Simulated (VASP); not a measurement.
MgSe2: relaxation of cell and atoms with PBE

The system is MgSe2.

```
Mg Se
1.0
     4.74940    0.00000    0.00000
    -2.37470    4.11310    0.00000
     0.00000    0.00000    7.67646
Mg Se
2 4
Cartesian
  0.0000 0.0000 1.9191
  0.0000 0.0000 5.7573
  0.0000 2.7421 0.3152
  2.3747 1.3710 4.1534
  0.0000 2.7421 3.5230
  2.3747 1.3710 7.3613
```

The cell was built by a generator and needn't be a form met in nature.

- Program: VASP 6.6.1
- Task: relaxation of cell and atoms
- Functional: PBE
- Potentials or basis: VASP PAW PBE potentials, release 64 (Mg, Se)
- Cutoff: 520 eV
- k mesh: 4 × 4 × 3
- Occupations: gaussian, width 0.15 eV
- Spin: no spin polarisation
- Further INCAR settings: PREC = Normal; ALGO = Fast; EDIFF = 0.0001; IBRION = 2; EDIFFG = -0.08; NSW = 24; ISIF = 3

| Quantity | Value |
| --- | --- |
| Relaxed volume | 23.25 Å³/atom |
| Relaxed cell | a = 4.616 Å, b = 4.616 Å, c = 7.559 Å, α = 90.00°, β = 90.00°, γ = 120.00° |
| Space group after relaxing (to 0.05 Å) | P6_3/mmc (No. 194) |
| Energy gained by relaxing | 18.8 meV/atom |
| Ionic steps | 2 |
| Pressure after relaxing | 0.2 GPa |
| Largest force after relaxing | 0.004 eV/Å |
| Band gap on the k mesh | none (metal or under the smearing width) |

Forces on the atoms (eV/Å):
```
Mg   0.000  0.000  0.000
Mg   0.000  0.000  0.000
Se   0.000  0.000  0.004
Se   0.000  0.000  0.004
Se   0.000  0.000 -0.004
Se   0.000  0.000 -0.004
```

Stress tensor (GPa, compression positive):
```
 0.49  0.00  0.00
 0.00  0.49  0.00
 0.00  0.00 -0.27
```

Step by step:
| step | energy change (eV) | largest force (eV/Å) | pressure (GPa) | volume (Å³) |
| --- | --- | --- | --- | --- |
| 1 | 0.0000 | 0.0123 | -3.16 | 149.96 |
| 2 | -0.1130 | 0.0040 | 0.24 | 139.49 |

Final structure:
```
Mg Se
1.0
     4.61600    0.00000    0.00000
    -2.30800    3.99758    0.00000
     0.00000    0.00000    7.55927
Mg Se
2 4
Direct
  0.00000 0.00000 0.25000
  0.00000 0.00000 0.75000
  0.33333 0.66667 0.04098
  0.66667 0.33333 0.54098
  0.33333 0.66667 0.45902
  0.66667 0.33333 0.95902
```

Levels at points of the mesh, in eV from the Fermi level:
| k point | band 11 | band 12 | band 13 | band 14 | band 15 | band 16 | band 17 | band 18 |
| --- | --- | --- | --- | --- | --- | --- | --- | --- |
| (0.00, 0.00, 0.00) | -2.13 | -1.59 | -1.59 | -0.60 | -0.60 | -0.37 | 0.86 | 2.52 |
| (0.50, 0.00, 0.00) | -1.12 | -1.09 | -0.41 | 0.15 | 1.48 | 1.60 | 1.70 | 2.37 |

Wall time 13 s on 1 thread of Intel(R) Xeon(R) 6975P-C (Granite Rapids) (shared host), peak memory 0.19 GiB.

Caveat: the k mesh is coarse (spacing up to 0.38 Å⁻¹), so the values aren't converged; the relaxation stopped at a loose force limit of 0.08 eV/Å, so its end isn't a converged minimum.
